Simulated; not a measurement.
From formation energies to a reaction energy: In2GaAs3

Method: DFT PBE, scalar-relativistic, plane waves, PAW. All cells share a 420 eV cutoff and Γ-centred k meshes spaced at most about 0.3 Å⁻¹ (about 0.25 or finer for metals, 2π included). No spin polarisation.

The zero of energy is the elements' standard structures at the same level; no fitted shifts are applied.

These are static total energies at zero pressure. For metals, differences of a few meV/atom aren't resolved. The reference form of As is held partly by dispersion forces, which this level lacks.

A trial structure of In2GaAs3 (reached from: In and Ga ordered on zinc blende sites; relaxed: space group P3m1 (No. 156), a = 4.273 Å, c = 10.492 Å) has a formation energy of -0.255 eV/atom. At its composition the lowest mixture among the elements and 9 reference phases computed alike (others may be missing) consists of these:

```csv
phase,source,ΔE_f (eV/atom)
GaAs (F-43m),COD,-0.352
InAs (F-43m),Materials Project,-0.244
```

Question: Write the balanced decomposition and find its energy per atom, per formula unit and per mole of formula units.

Answer: Balancing In, Ga and As gives In2GaAs3 → GaAs + 2 InAs. The left side holds 6 atoms, and the products take 2/6 (GaAs) and 4/6 (InAs) of them. The mixture therefore lies at 2/6 × (-0.352) + 4/6 × (-0.244) = -0.280 eV/atom. The reaction energy is -0.280 − (-0.255) = -0.025 eV/atom. Times 6 atoms that is -0.150 eV per In2GaAs3, and times 96.485 it is -14 kJ per mole of In2GaAs3. Decomposition is downhill, so the trial structure is unstable against this mixture. A margin this small is within the errors of the functional.
